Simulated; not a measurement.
**MgRh: rattling a relaxed structure**

The cell was reached from a generator's guess, though it ends in a space group that the part of the Crystallography Open Database at hand lists for this formula.

Method: DFT PBE, scalar-relativistic, plane waves, PAW. Cutoff 420 eV; k points 14×14×14 on the computed 2-atom cell (Γ-centred); Gaussian smearing, width 0.10 eV; no spin polarisation.

The cell below (2 atoms, space group Pm-3m (No. 221)) is relaxed within its symmetry.

```
Mg Rh
1.0
     3.12187    0.00000    0.00000
     0.00000    3.12187    0.00000
     0.00000    0.00000    3.12187
Mg Rh
1 1
Direct
  0.50000 0.50000 0.50000
  0.00000 0.00000 0.00000
```

For the test a repeat of it with 4 atoms (edges 3.12, 3.12, 6.24 Å) was strained at random (σ = 1.5 % a component), the atoms were moved at random (σ = 0.15 Å), and all was relaxed again on a coarse 8×8×4 mesh (in the run’s order of axes) with 0.20 eV smearing, with no symmetry imposed.

Task: Does it come back?

Result: It returns, within 1 meV/atom of the unmoved cell on that mesh and with the same symmetry when read at 0.1 Å. So it is stable against the distortions that fit this cell and that this random move excites. Modes that don't fit the cell aren't tested.

Wall-clock times, where recorded: PBE single point (4 atoms), 2.8 s; PBE cell relaxation (2 runs, 2 to 4 atoms), 6.5 to 96 s each. They ran on one thread of Intel Xeon at 2.7 GHz. Each time covers all that its run computed. The hosts were shared, so the times are rough. The program was a development build.
